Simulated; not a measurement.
Geometry optimisation: input, command and trajectory.

```yaml
crystal:
  lattice:
    - [4.6355805663, 0.0, 0.0]
    - [-2.3177902832, 4.0145305318, 0.0]
    - [0.0, 0.0, 8.0984737117]
  atoms:
    - { symbol: Ag, position: [0.0, 0.0, 0.25] }
    - { symbol: Ag, position: [0.0, 0.0, 0.75] }
    - { symbol: Ag, position: [0.3333333333, 0.6666666667, 0.5833] }
    - { symbol: Ag, position: [0.6666666667, 0.3333333333, 0.0833] }
    - { symbol: Ag, position: [0.3333333333, 0.6666666667, 0.9167] }
    - { symbol: Ag, position: [0.6666666667, 0.3333333333, 0.4167] }
    - { symbol: B, position: [0.3333333333, 0.6666666667, 0.25] }
    - { symbol: B, position: [0.6666666667, 0.3333333333, 0.75] }
basis:
  ecutwfc: 420
kpoints:
  mp_grid: { grid: [6, 6, 2] }
hamiltonian:
  xc: pbe
scf:
  occupations: { method: gaussian, width: 0.1 }
  lower_state_search: "off"
output:
  forces: true
  stress: true
  eigenvalues: true
relax:
  adjacent_minimum: "off"
  f_tol: 0.04
  max_steps: 70
  cell: { stress_tol: 0.4 }
```

```bash
dft run input.yaml --threads 1 --pin off --max-ram 2560MiB --backend cpu --events-out ev --progress --plain --runs-dir out
```

All numbers below come from an electronic-structure code, DFT PBE, scalar-relativistic, plane waves, PAW.

Of 6 frames 6 are shown, positions in Å and forces in eV/Å; the SCF threshold varies from step to step. Steps run on the plane waves of an earlier cell, with a Pulay correction in the pressure. The basis is chosen afresh for the last frame, the zero of the energies, and at times for earlier ones too; energy and pressure step there, also at an unchanged geometry.

```xyz
8
Lattice="4.6356 0.0000 0.0000 -2.3178 4.0145 0.0000 0.0000 0.0000 8.0985" Properties=species:S:1:pos:R:3:forces:R:3 pbc="T T T" step=1 free_energy_over_end_meV_per_atom=215.65 pressure_GPa=-11.75
Ag    0.0000    0.0000    2.0246    0.0000    0.0000    0.0000
Ag    0.0000    0.0000    6.0739    0.0000    0.0000    0.0000
Ag    0.0000    2.6764    4.7238    0.0000    0.0000   -0.8973
Ag    2.3178    1.3382    0.6746    0.0000    0.0000   -0.8973
Ag    0.0000    2.6764    7.4239    0.0000    0.0000    0.8973
Ag    2.3178    1.3382    3.3746    0.0000    0.0000    0.8973
B     0.0000    2.6764    2.0246    0.0000    0.0000    0.0000
B     2.3178    1.3382    6.0739    0.0000    0.0000    0.0000
8
Lattice="4.4096 0.0000 0.0000 -2.2048 3.8188 0.0000 0.0000 0.0000 7.8254" Properties=species:S:1:pos:R:3:forces:R:3 pbc="T T T" step=2 free_energy_over_end_meV_per_atom=34.64 pressure_GPa=-6.73
Ag    0.0000    0.0000    1.9563    0.0000    0.0000    0.0000
Ag    0.0000    0.0000    5.8690    0.0000    0.0000    0.0000
Ag    0.0000    2.5459    4.4847    0.0000    0.0000   -0.5162
Ag    2.2048    1.2729    0.5721    0.0000    0.0000   -0.5162
Ag    0.0000    2.5459    7.2533    0.0000    0.0000    0.5162
Ag    2.2048    1.2729    3.3406    0.0000    0.0000    0.5162
B     0.0000    2.5459    1.9563    0.0000    0.0000    0.0000
B     2.2048    1.2729    5.8690    0.0000    0.0000    0.0000
8
Lattice="4.1821 0.0000 0.0000 -2.0911 3.6218 0.0000 0.0000 0.0000 7.5681" Properties=species:S:1:pos:R:3:forces:R:3 pbc="T T T" step=3 free_energy_over_end_meV_per_atom=29.41 pressure_GPa=9.23
Ag    0.0000    0.0000    1.8920    0.0000    0.0000    0.0000
Ag    0.0000    0.0000    5.6761    0.0000    0.0000    0.0000
Ag    0.0000    2.4145    4.2514    0.0000    0.0000    0.5194
Ag    2.0911    1.2073    0.4673    0.0000    0.0000    0.5194
Ag    0.0000    2.4145    7.1008    0.0000    0.0000   -0.5194
Ag    2.0911    1.2073    3.3167    0.0000    0.0000   -0.5194
B     0.0000    2.4145    1.8920    0.0000    0.0000    0.0000
B     2.0911    1.2073    5.6761    0.0000    0.0000    0.0000
8
Lattice="4.3131 0.0000 0.0000 -2.1565 3.7352 0.0000 0.0000 0.0000 7.7010" Properties=species:S:1:pos:R:3:forces:R:3 pbc="T T T" step=4 free_energy_over_end_meV_per_atom=-0.17 pressure_GPa=-1.52
Ag    0.0000    0.0000    1.9253    0.0000    0.0000    0.0000
Ag    0.0000    0.0000    5.7758    0.0000    0.0000    0.0000
Ag    0.0000    2.4901    4.3656    0.0000    0.0000   -0.0827
Ag    2.1565    1.2451    0.5151    0.0000    0.0000   -0.0827
Ag    0.0000    2.4901    7.1859    0.0000    0.0000    0.0827
Ag    2.1565    1.2451    3.3354    0.0000    0.0000    0.0827
B     0.0000    2.4901    1.9253    0.0000    0.0000    0.0000
B     2.1565    1.2451    5.7758    0.0000    0.0000    0.0000
8
Lattice="4.2945 0.0000 0.0000 -2.1473 3.7192 0.0000 0.0000 0.0000 7.6525" Properties=species:S:1:pos:R:3:forces:R:3 pbc="T T T" step=5 free_energy_over_end_meV_per_atom=-1.48 pressure_GPa=0.10
Ag    0.0000    0.0000    1.9131    0.0000    0.0000    0.0000
Ag    0.0000    0.0000    5.7394    0.0000    0.0000    0.0000
Ag    0.0000    2.4794    4.3333    0.0000    0.0000   -0.0383
Ag    2.1473    1.2397    0.5071    0.0000    0.0000   -0.0383
Ag    0.0000    2.4794    7.1454    0.0000    0.0000    0.0383
Ag    2.1473    1.2397    3.3192    0.0000    0.0000    0.0383
B     0.0000    2.4794    1.9131    0.0000    0.0000    0.0000
B     2.1473    1.2397    5.7394    0.0000    0.0000    0.0000
8
Lattice="4.2945 0.0000 0.0000 -2.1473 3.7192 0.0000 0.0000 0.0000 7.6525" Properties=species:S:1:pos:R:3:forces:R:3 pbc="T T T" step=6 free_energy_over_end_meV_per_atom=0.00 pressure_GPa=0.06
Ag    0.0000    0.0000    1.9131    0.0000    0.0000    0.0000
Ag    0.0000    0.0000    5.7394    0.0000    0.0000    0.0000
Ag    0.0000    2.4794    4.3333    0.0000    0.0000   -0.0385
Ag    2.1473    1.2397    0.5071    0.0000    0.0000   -0.0385
Ag    0.0000    2.4794    7.1454    0.0000    0.0000    0.0385
Ag    2.1473    1.2397    3.3192    0.0000    0.0000    0.0385
B     0.0000    2.4794    1.9131    0.0000    0.0000    0.0000
B     2.1473    1.2397    5.7394    0.0000    0.0000    0.0000
```

The start puts this composition into another compound's structure type, which needn't suit it. At the end the space group is P6_3/mmc (tolerance 0.05 Å).

Time: 86 s on 1 thread of Intel(R) Xeon(R) Platinum 8259CL CPU @ 2.50GHz (Skylake/Cascade Lake) (shared host), peak memory 0.52 GiB.

The k mesh is coarse.